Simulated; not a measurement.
# How the conductance of Ir/LiH/Pd changes with thickness, part 3 of 6

Wanted: T(E), the conductance and its decay constant for Ir/LiH/Pd. The lower electrode is Ir fcc(111), the upper one Pd fcc(111); the barrier is LiH rock salt(111) (H and H faces). In the first transport cell, after relaxation, the nearest pair of electrode and barrier is Ir–H at 1.88 Å, at a slant, at the lower face and Pd–H at 1.81 Å, at a slant, at the upper one. All share a net of side 2.737 Å, which strains the lower electrode by +0.0 %, the upper one by -1.8 % and the barrier by -3.5 %, against typed lattice constants near PBE's. The first steps treat the bulk electrodes alone.

PBE DFT, plane waves, PAW files (the session's first sound run).

So far. Step 4 (Relaxing the interfaces): The largest force component on a free atom ends at 0.020 eV/Å. The work functions of the outer faces are 5.45 and 5.26 eV.

### Step 5. Transmission over a wide range of energy

This step: PBE DFT, plane waves, PAW files; ballistic transmission by layer matching between semi-infinite leads.

System of this step: Ir/LiH/Pd. The cell holds 25 atoms: 8 Ir, 5 H, 4 Li and 8 Pd. Its edges and angles: a = 2.737 Å, b = 2.737 Å, c = 57.610 Å, α = 90.0°, β = 90.0°, γ = 120.0°. Regions: left electrode, 8 atoms (8 Ir); barrier, 9 atoms (5 H and 4 Li); right electrode, 8 atoms (8 Pd). Vacuum lies along c.

The relaxed core is set between ideal electrode layers (this cell holds 9 atomic planes between the electrodes; where that differs from the relaxed slab, whole periods were copied in or cut out without a new relaxation), which the solver continues as semi-infinite leads. A wide energy window on a coarse mesh (18×18) shows where the Fermi level lies against the barrier's bands; the projected density of states shows how far the metals' states reach in.

input.yaml reads:

```yaml
crystal:
  lattice:
    - [2.737, 0.0, 0.0]
    - [-1.3685, 2.3703115302, 0.0]
    - [0.0, 0.0, 57.609688992]
  atoms:
    - { symbol: Ir, position: [0.66666667, 0.33333333, 0.1215073388] }
    - { symbol: Ir, position: [0.0, 0.0, 0.1603227809] }
    - { symbol: Ir, position: [0.33333333, 0.66666667, 0.199138223] }
    - { symbol: Ir, position: [0.66666667, 0.33333333, 0.2379536651] }
    - { symbol: Ir, position: [0.0, 0.0, 0.2767691072] }
    - { symbol: Ir, position: [0.33333333, 0.66666667, 0.3155845493] }
    - { symbol: Ir, position: [0.66666667, 0.33333333, 0.3543999914] }
    - { symbol: Ir, position: [0.0, 0.0, 0.3941054917] }
    - { symbol: H, position: [0.33333333, 0.66666667, 0.4118931541] }
    - { symbol: Li, position: [0.66666667, 0.33333333, 0.4349182175] }
    - { symbol: H, position: [0.0, 0.0, 0.4557007529] }
    - { symbol: Li, position: [0.33333333, 0.66666667, 0.4757072398] }
    - { symbol: H, position: [0.66666667, 0.33333333, 0.4960104127] }
    - { symbol: Li, position: [0.0, 0.0, 0.5158222001] }
    - { symbol: H, position: [0.33333333, 0.66666667, 0.5363633038] }
    - { symbol: Li, position: [0.66666667, 0.33333333, 0.5564941092] }
    - { symbol: H, position: [0.0, 0.0, 0.5802999363] }
    - { symbol: Pd, position: [0.33333333, 0.66666667, 0.5956714826] }
    - { symbol: Pd, position: [0.66666667, 0.33333333, 0.6371204467] }
    - { symbol: Pd, position: [0.0, 0.0, 0.6773491491] }
    - { symbol: Pd, position: [0.33333333, 0.66666667, 0.7175778515] }
    - { symbol: Pd, position: [0.66666667, 0.33333333, 0.7578065539] }
    - { symbol: Pd, position: [0.0, 0.0, 0.7980352564] }
    - { symbol: Pd, position: [0.33333333, 0.66666667, 0.8382639588] }
    - { symbol: Pd, position: [0.66666667, 0.33333333, 0.8784926612] }
kpoints:
  mp_grid: { grid: [12, 12, 1] }
scf:
  occupations: { method: fermi_dirac, width: 0.1 }
  max_iter: 150
hamiltonian:
  xc: pbe
output:
  transmission:
    kmesh: [18, 18]
    e_range: [-2, 3]
    de: 0.1
    leads: [[3, 4], [21, 22]]
  dos: { projected: true, e_range: [-6, 5], de: 0.05 }
  write_potential: true
  write_density: true
  volumetric_format: npy
  elf: true
```

On the command line:

```
$ dft run input.yaml --threads 4 --pin off --max-ram 10240MiB --backend cpu --events-out ev --progress --plain --runs-dir out
```

Numbers of over 12 decimals in the logs are rounded to 6 here.

Log:

```text
[...]
Crystal: 25 atoms, lattice volume = 373.745 Å³
Basis set: ecut = 420 eV, 7327 PW (Γ)
Bands: 179, of which v1, the nominal top of the filled ones, is band 149 counted from 1 (148 counted from 0)
Symmetry: 6 space group operations
[...]
k-points: 19 of 144 (time reversal used)
[...]
SCF iter   1: F=—  HF=-152165.430527 eV  |F-HF|=—  |Δ(HF+E_count)|=         —  Δρ=1.50e-2  dr2=4.42e1  ethr=1.77e-3  ⟨swp⟩=6.6  Hψ=12876  notcnv=0  defer=80
[...]
SCF iter  12: F=-152165.241997 eV  HF=-152165.241997 eV  |F-HF|=3.04e-8  |Δ(HF+E_count)|=   1.08e-8  Δρ=1.25e-6  dr2=3.28e-8  ethr=3.37e-11  ⟨swp⟩=11.1  Hψ=9978  notcnv=0
SCF 1 converged in 12 iterations: F = -152165.241997 eV  dr2 = 3.28e-8
[...]
transmission: 202 of 1998 steps passed
transmission: 402 of 1998 steps passed
[...]
transmission: 1998 of 1998 steps passed
WARN: The output density's exchange-correlation potential varies sharply where the density is thin. Do not read a vacuum level from v_tot or v_xc, or from such a field of the output density. On a cell that repeats whose density bears no net charge and no dipole along the vacuum's axis use v_es (v_loc + v_h of the components); under efield.dipole_correction with no amplitude use v_es + v_field, which holds any externa [...]
SCF converged after 12 iterations
Free energy (F): -152165.241997 eV
[...]
Internal energy: -152164.539143 eV  (E = F + TS)
E sigma→0 (E₀):  -152164.890570 eV
Entropy (-TS):   -0.702854 eV (-28.114 meV/atom)
Fermi energy:    13.482841 eV
[...]
--- Band table (eV; the first three rows and the last of 19) ---
  k-point 0: bands = [... 145 lower, 12.3755, 12.4453, 12.4453, 12.5825, 12.5825, 12.6708, 12.6708, 12.9601, ... 26 higher]
  k-point 1: bands = [... 145 lower, 12.3888, 12.4583, 12.4614, 12.5352, 12.5583, 12.6506, 12.6767, 12.7655, ... 26 higher]
  k-point 2: bands = [... 145 lower, 12.2379, 12.4269, 12.4532, 12.4728, 12.5194, 12.6775, 12.7402, 12.9670, ... 26 higher]
  k-point 18: bands = [... 145 lower, 13.6797, 13.7012, 13.7451, 13.9834, 14.0110, 14.0317, 14.8815, 15.1965, ... 26 higher]
--- Transmission ---
  basis      : 55 plane waves across, 54 finite elements along
  points     : 37, standing for a mesh of 18 x 18
  energies   : 51 from -2.000000 to 3.000000 eV about the Fermi level, 0.100000 eV apart; the leads are filled to 0.000000 eV, and channels, transmission and decay are at 0.000000 eV
  crystal 0  : Ir1, at the sites [3, 4], period 2.2361 Å, over 15.65 Å; its Hamiltonian steps by up to 10.2 meV
    offset         : up to 0.0000 Å between an atom of the period and one for which it stands
    channels       : 1.524691e0 a spin
    conductance    : none, the energies end too early or step too widely for 300 K: set another output.transmission.e_range or a lower de, or, where they end at an eighth of basis.ecutwfc, a higher one
    slowest decay  : 0.0374 /Å at (0.3889, 0.2222)
  crystal 1  : Pd1, at the sites [21, 22], period 2.3176 Å, over 16.22 Å; its Hamiltonian steps by up to 8.8 meV
[...]
channels       : 1.141975e0 a spin
[...]
slowest decay  : 0.0417 /Å at (0.3333, 0.2778)
  junction   : crystal 0 to crystal 1, 14.13 to 41.80 Å
    transmission   : 6.103951e-3 a spin
[...]
```

Wall time 2 min (4 threads of Arm Neoverse V1, shared host); peak memory 2.4 GiB; 7.8 min of CPU time.

Reading the cycles: dr2 is the Hartree energy of the density residual (eV), the measure of convergence; HF is the Harris–Foulkes estimate of the energy, which meets the free energy F at convergence.

This step gave:

- free energy: -152165.2420 eV
- Fermi energy: 13.48 eV
- level to which the leads are filled: 0 eV from the Fermi level
- transmission at the Fermi level (a spin, zone mean): 0.006104
- channels of the lower lead: 1.525
- channels of the upper lead: 1.142
- potential step in the lower lead: 10.2 meV
- potential step in the upper lead: 8.8 meV

One spin. Table of transmission, zone mean by energy, zero at the Fermi level:

energy (eV), log10 transmission, zone mean and a bar from the least value:
```
    -2.00       -2.1 ##########
    -1.90       -2.3 ########
    -1.70       -2.4 #######
    -1.60       -2.3 ########
    -1.50       -2.5 ######
    -1.30       -2.1 ###########
    -1.20       -2.3 ########
    -1.10       -2.3 ########
    -0.90       -2.4 ######
    -0.80       -2.2 #########
    -0.60       -2.3 ########
    -0.50       -2.2 ##########
    -0.40       -2.1 ##########
    -0.20       -2.2 ##########
    -0.10       -2.4 #######
     0.00       -2.2 #########
     0.20       -2.7 ####
     0.30       -2.6 ####
     0.40       -3.0 
     0.60       -2.7 ###
     0.70       -2.6 ####
     0.80       -2.4 #######
     1.00       -2.1 ###########
     1.10       -1.8 ##############
     1.20       -1.4 ###################
     1.40       -1.2 #####################
     1.50       -1.2 #####################
     1.60       -1.0 #######################
     1.80       -0.9 #########################
     1.90       -0.8 #########################
     2.10       -0.7 ###########################
     2.20       -0.7 ###########################
     2.30       -0.6 ############################
     2.50       -0.5 #############################
     2.60       -0.5 #############################
     2.70       -0.5 #############################
     2.90       -0.4 ##############################
     3.00       -0.4 ##############################
```

One spin. Table of open channels, zone mean by energy, zero at the Fermi level:

```csv
energy (eV),lower lead,upper lead
-2.00,1.62,1.83
-1.80,1.73,1.81
-1.70,1.72,1.90
-1.50,1.64,1.99
-1.30,1.73,1.90
-1.10,1.48,1.91
-1.00,1.5,1.74
-0.80,1.5,1.85
-0.60,1.64,1.78
-0.40,1.47,1.91
-0.30,1.47,1.96
-0.10,1.38,1.47
0.00,1.52,1.14
0.10,1.69,0.892
0.20,1.84,0.633
0.40,1.77,0.485
0.60,2.01,0.522
0.80,1.93,0.574
0.90,1.75,0.574
1.10,1.14,0.611
1.30,1.08,0.657
1.40,0.843,0.639
1.60,0.731,0.694
1.80,0.815,0.694
2.00,0.759,0.731
2.10,0.759,0.731
2.30,0.741,0.75
2.50,0.778,0.787
2.70,0.796,0.787
2.80,0.833,0.787
3.00,0.833,0.787
```

Transmission over k1 and k2. At 0.0000 eV from the Fermi level.

Ten even steps from '0' (0.000) to '9' (0.106):
```
940000000490000000
000000000000000000
000000000000000000
000000000000000000
000000000000000000
000000000000000000
000000000000000000
900000000000000009
540000000000000004
990000000000000000
000000000000000000
000000000000000000
000000000000000000
000000000000000000
000000000000000000
000000000000000000
900000009400000004
590000009590000009
```
Columns: k1 (b1) from -0.5 to 0.444; rows upwards: k2 (b2) from -0.5 to 0.444.

Open channels of the lower lead over k1 and k2. At 0.0000 eV from the Fermi level.

Ten even steps from '_' (0.00) to '@' (3.00):
```
****--**------**--****--------------
------@@**----**@@--------__----__--
--**@@****------****@@**------__----
----********************------------
--------**************----------__--
--------****************------------
--****--******************--****----
**--@@************************@@--**
****--**************************--**
****--@@************************@@--
------****--******************--****
--------------****************------
----__----------**************------
--------------********************--
------__------**@@****------****@@**
----__----__--------@@**----**@@----
**--------------****--**------**--**
****------------******------------**
```
Columns: k1 (b1) from -0.5 to 0.444; rows upwards: k2 (b2) from -0.5 to 0.444.

Open channels of the upper lead over k1 and k2. At 0.0000 eV from the Fermi level.

Ten even steps from '_' (0.00) to '@' (3.00):
```
****------@@------****--------------
----**------------**------**____**--
------**----------**--------______--
**------------------------**--____--
**@@----------------------@@**--**--
------------------------------------
------------------------------------
**--------------------------------**
--******----------------------******
****--------------------------------
------------------------------------
------------------------------------
**--**--**@@----------------------@@
**--____--**------------------------
----______--------**----------**----
----**____**------**------------**--
**--------------****------@@------**
--**----****----**--**----****----**
```
Columns: k1 (b1) from -0.5 to 0.444; rows upwards: k2 (b2) from -0.5 to 0.444.

Projected DOS an atom over height of the atomic layer and energy from the Fermi level. Layers: Ir Ir Ir Ir Ir Ir Ir Ir H Li H Li H Li H Li H Pd Pd Pd Pd Pd Pd Pd Pd; projections on atoms miss part of the total, and the computed bands can run out at the top of the range; a column is the mean of 2 neighbouring layers, the last of those left over.

Ten even steps from '_' (0.00 states/eV) to '@' (2.57 states/eV), each cell a mean:
```
__________________________
__________________________
__________________________
__________________________
__________________________
__________________________
........__________________
::::::::__________________
++**++==__________________
++--====__________::::----
==------________..%%%%%%@@
++----==________::##****@@
==----==________::######@@
========________--****++%%
==----==________==##%%%%@@
**------________==%%%%%%##
******++____..__==##******
++******________--++++**++
--======__..__..==####%%++
--======__......--++****..
------==__________________
==----==__________________
```
Columns: height of the atomic layer (Å) from 8.12 to 50.6 (not evenly spaced); rows upwards: energy from the Fermi level (eV) from -6 to 5.

Electrostatic potential energy in the ca plane at fractional y = 0.333, with atoms of Ir and Li and H and Pd within 0.2 Å of it. With pseudopotentials it is smooth inside the atoms' cores, unlike the true potential.

Ten even steps from '0' (-36 eV) to '9' (15 eV), each cell a mean:
```
89998889962026998789999778999999999999999987
99999999830003899999998436899999966999999853
99999999720002799999997325899999922899999842
99999999830003899999998546999999977999999864
89997789973137998778999888999999999999999988
68975468998789996457999999999999999999999999
58974358999999985336899999999989999988999999
68985468997679996457999999999999999999999999
```
Columns run along c (16.0 Å, from fractional 0.28 to 0.56 of the cell; values clipped at the 3rd and 97th percentile), rows up along a (2.7 Å). Atoms in or near the plane, at fractional coordinates: Ir at (0.35, 0.67), Li at (0.43, 0.67), H at (0.50, 0.67), Li at (0.56, 0.67).

ELF in the ca plane at fractional y = 0.333, with atoms of Ir and Li and H and Pd within 0.2 Å of it. It is the smooth field of the valence electrons, not physical close to the nuclei.

Values in units of 1e-1, 5 rows by 16 columns, each cell a mean:
```
 2.9  2.6  2.5  2.9  3.8  6.0  3.1  2.9  2.7  1.8  2.1  2.7  3.4  9.7  4.6  2.2
 3.1  2.2  2.2  3.1  4.1  5.6  3.2  3.1  2.2  4.2  5.0  0.9  5.2 10.0  6.5  0.9
 2.9  2.6  2.6  2.9  3.7  5.8  3.1  2.9  2.7  1.8  2.1  2.6  3.2  9.6  4.5  2.5
 3.6  3.2  3.2  3.7  2.8  3.2  2.7  3.8  3.3  2.5  3.9  6.4  0.6  3.6  0.7  5.5
 3.7  3.3  3.2  3.7  2.8  3.2  2.7  3.9  3.3  2.5  3.9  6.4  0.5  3.6  0.8  5.5
```
Columns run along c (16.0 Å, from fractional 0.26 to 0.54 of the cell), rows up along a (2.7 Å). Atoms in or near the plane, at fractional coordinates: Ir at (0.35, 0.67), Li at (0.43, 0.67), H at (0.50, 0.67).

Valence density in the ca plane at fractional y = 0.333, with atoms of Ir and Li and H and Pd within 0.2 Å of it. It is the smooth field of the valence electrons, not physical close to the nuclei.

Ten steps, logarithmic in the rise over the least value, from '0' (0 e/Å³) to '9' (13 e/Å³), each cell a mean:
```
00000012210000001210122322125776322232211233
00000024421000005751011221137998521221111122
00000124431000016861011111147998521111101111
00000023321000004640012221136998421222111122
00000011110000000100123332124665312333211233
11100000000001110001134553112332112454222455
11100000000001110001234553111222113565322455
01100000000001100000124543112333212454212344
```
Columns run along c (16.0 Å, from fractional 0.45 to 0.73 of the cell), rows up along a (2.7 Å). Atoms in or near the plane, at fractional coordinates: H at (0.50, 0.67), Li at (0.56, 0.67), Pd at (0.64, 0.67).

At the Fermi level the transmission is 0.0061, as a zone mean for one spin on this coarse mesh. At the Fermi level the layers of this cell's barrier hold from 0.0020 to 0.083 states an eV and atom. In the worse lead the potential repeats within 10 meV, which the program lets pass.

(Part 3 of 6 ends here.)

[Logs are printed without paths, hosts, clocks, repeated set-up lines and the standing remarks that a program may print on its own settings, such as how far it seeks lower states.]

[Hosts, paths, dates, database ids (printed as entryN), source tags and the programs' standing remarks are cut or masked in the printed files.]
